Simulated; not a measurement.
# Calculated gradients around a point defect for CdSe with Cs replacing Cd

Defect: Cs replacing Cd, cell charge -1, 32 atoms; a supercell of CdSe (wurtzite type, P6_3mc) built from a structure deposited in the COD, with the ions relaxed around the defect (PBE).

Space group P3m1 (No. 156); a = 8.6000, c = 14.0400 Å, γ = 120.00°.

| site | Wyckoff | site symmetry | x | y | z |
| --- | --- | --- | --- | --- | --- |
| Cs | 1a | 3m. | 0.0000 | 0.0000 | 0.0623 |
| Cd2 | 1a | 3m. | 0.0000 | 0.0000 | 0.4808 |
| Cd3 | 3d | .m. | 0.0239 | 0.5119 | 0.9834 |
| Cd4 | 3d | .m. | 0.9798 | 0.4899 | 0.5060 |
| Cd9 | 3d | .m. | 0.1778 | 0.8222 | 0.2651 |
| Cd10 | 3d | .m. | 0.1660 | 0.8340 | 0.7362 |
| Cd15 | 1c | 3m. | 0.6667 | 0.3333 | 0.2292 |
| Cd16 | 1c | 3m. | 0.6667 | 0.3333 | 0.7735 |
| Se17 | 1a | 3m. | 0.0000 | 0.0000 | 0.2831 |
| Se18 | 1a | 3m. | 0.0000 | 0.0000 | 0.6721 |
| Se19 | 3d | .m. | 0.0094 | 0.5047 | 0.1787 |
| Se20 | 3d | .m. | 0.9843 | 0.4922 | 0.6907 |
| Se25 | 3d | .m. | 0.1772 | 0.8228 | 0.4525 |
| Se26 | 3d | .m. | 0.1643 | 0.8357 | 0.9206 |
| Se31 | 1c | 3m. | 0.6667 | 0.3333 | 0.4211 |
| Se32 | 1c | 3m. | 0.6667 | 0.3333 | 0.9583 |

One atom of each set is listed.

Computed with an electronic-structure code: DFT, r2SCAN, plane waves and PAW, scalar-relativistic, 500 eV cutoff, Γ-centred 3×3×2 k-points, Fermi–Dirac smearing 0.01 eV, cell charge -1.

V_zz is the principal component of the electric field gradient with the largest magnitude, η = (V_xx − V_yy)/V_zz and C_Q = eQV_zz/h.

Moments used: Q(133Cs) = -3.430 mb. A dash for C_Q marks nuclei without such a moment.

The last gradient column comes from a run on the pure host: its own cell of 4 atoms at the same lattice, r2SCAN, 9×9×5 k-points, ions relaxed with PBE. Small differences can come from the two k-meshes.

(1) List the sites by distance from the defect with their parameters.

Answers

(1) The run is not spin-polarised.

```json
{"site": "Cs", "atoms alike": "1", "distance (Å)": "0.00", "V_zz (10²¹ V/m²)": "-17.61", "η": "0.00", "C_Q (MHz)": "1.46", "V_zz (η) in the pure host": "Cd 0.11 (0.00)"}
{"site": "Se17", "atoms alike": "1", "distance (Å)": "3.10", "V_zz (10²¹ V/m²)": "-17.91", "η": "0.00", "C_Q (MHz)": "–", "V_zz (η) in the pure host": "0.30 (0.00)"}
{"site": "Se26", "atoms alike": "3", "distance (Å)": "3.15", "V_zz (10²¹ V/m²)": "-18.76", "η": "0.07", "C_Q (MHz)": "–", "V_zz (η) in the pure host": "0.30 (0.00)"}
{"site": "Cd9", "atoms alike": "3", "distance (Å)": "3.89", "V_zz (10²¹ V/m²)": "-5.85", "η": "0.41", "C_Q (MHz)": "–", "V_zz (η) in the pure host": "0.11 (0.00)"}
{"site": "Cd3", "atoms alike": "3", "distance (Å)": "4.44", "V_zz (10²¹ V/m²)": "9.87", "η": "0.63", "C_Q (MHz)": "–", "V_zz (η) in the pure host": "0.11 (0.00)"}
{"site": "Se19", "atoms alike": "3", "distance (Å)": "4.60", "V_zz (10²¹ V/m²)": "2.54", "η": "0.77", "C_Q (MHz)": "–", "V_zz (η) in the pure host": "0.30 (0.00)"}
{"site": "Se32", "atoms alike": "1", "distance (Å)": "5.18", "V_zz (10²¹ V/m²)": "1.92", "η": "0.00", "C_Q (MHz)": "–", "V_zz (η) in the pure host": "0.30 (0.00)"}
{"site": "Cd10", "atoms alike": "3", "distance (Å)": "5.20", "V_zz (10²¹ V/m²)": "2.58", "η": "0.66", "C_Q (MHz)": "–", "V_zz (η) in the pure host": "0.11 (0.00)"}
{"site": "Se18", "atoms alike": "1", "distance (Å)": "5.48", "V_zz (10²¹ V/m²)": "-3.11", "η": "0.00", "C_Q (MHz)": "–", "V_zz (η) in the pure host": "0.30 (0.00)"}
{"site": "Cd15", "atoms alike": "1", "distance (Å)": "5.49", "V_zz (10²¹ V/m²)": "4.80", "η": "0.00", "C_Q (MHz)": "–", "V_zz (η) in the pure host": "0.11 (0.00)"}
{"site": "Cd2", "atoms alike": "1", "distance (Å)": "5.88", "V_zz (10²¹ V/m²)": "-3.24", "η": "0.00", "C_Q (MHz)": "–", "V_zz (η) in the pure host": "0.11 (0.00)"}
{"site": "Se25", "atoms alike": "3", "distance (Å)": "6.08", "V_zz (10²¹ V/m²)": "-8.44", "η": "0.25", "C_Q (MHz)": "–", "V_zz (η) in the pure host": "0.30 (0.00)"}
{"site": "Se31", "atoms alike": "1", "distance (Å)": "7.07", "V_zz (10²¹ V/m²)": "3.02", "η": "0.00", "C_Q (MHz)": "–", "V_zz (η) in the pure host": "0.30 (0.00)"}
{"site": "Cd4", "atoms alike": "3", "distance (Å)": "7.57", "V_zz (10²¹ V/m²)": "2.44", "η": "0.54", "C_Q (MHz)": "–", "V_zz (η) in the pure host": "0.11 (0.00)"}
```

The nearest sites are listed, then the nearest (where missing) and the farthest of each element: 14 of 16 sites, with |V_zz| up to 5.75 on the others.

Against the pure host, among the host's own atoms, the gradient tensor moves most on Se26 at 3.15 Å, by 18.71 along its most changed direction (V_zz from 0.30 to -18.76, now along another axis); on Cd4, the farthest listed (7.57 Å), it moves by 2.49. On Se26, Se19, Cd10, Se25 and Cd4 the largest value lies along another axis than in the host, so the two V_zz can't be compared directly. On Se17, Se18 and Cd2 the defect's part outweighs the host's, and V_zz turns sign along the same axis.

The impurity has 4 Se at 3.10–3.15 Å. It stands 0.9 Å off the host's site.

The defect repeats with the cell of 32 atoms, so it feels its images. Cd3, Se19, Se32, Cd15, Se31 and Cd4 lie about as near to a second image as to the first, so V_zz and η there (zeros too) aren't those beside a lone defect. The relaxation keeps the site symmetry 3m of the start, so the impurity can move only along its axis; a start off the site could end lower. A uniform background compensates the cell's charge. Without spin–orbit coupling (the program notes it for Cd and Cs) the gradients can shift by some per cent, and by up to a factor of two as the program warns.

Hardware: 4 threads of Intel Xeon 6975P-C (Granite Rapids) (x86_64; 16 cores open to the job, memory cap 8.0 GiB, no GPU), a shared host with a load of 0.4 a core. Wall time 78 s, CPU time 4.9 min, peak memory 5.7 GiB.
